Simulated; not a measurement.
Structure optimisation: chromium, A15

These are results of an electronic-structure code, DFT, revPBE, plane waves (420 eV) with PAW, scalar-relativistic, not measurements. (PAW data from PBE, frozen cores regenerated.)

k-point mesh 6×6×6, Fermi-Dirac smearing 0.05 eV, starting moments 1.50 ×8 μB. Cell and atoms relax.

Starting structure:

```
Cr
1.0
     4.57791    0.00000    0.00000
     0.00000    4.57791    0.00000
     0.00000    0.00000    4.57791
Cr
8
Direct
  0.00000 0.00000 0.00000
  0.50000 0.50000 0.50000
  0.25000 0.00000 0.50000
  0.75000 0.00000 0.50000
  0.50000 0.25000 0.00000
  0.50000 0.75000 0.00000
  0.00000 0.50000 0.25000
  0.00000 0.50000 0.75000
```

**Question.** What cell does the relaxation end in?

**Answer.** Pm-3n with a = 4.564 Å; 11.88 Å³ per atom against 11.99 at the start (-0.9 %).

**Question.** How much energy does the relaxation gain?

**Answer.** 0.7 meV per atom.

**Question.** Which magnetic state does it end in?

**Answer.** non-magnetic.

Time and hardware: the revPBE relaxation behind this (8 atoms in its input) needed 25 s on 4 threads of Arm Neoverse V1, with a peak memory of 0.6 GiB. The host was shared, so the time is rough. The program was a development build.
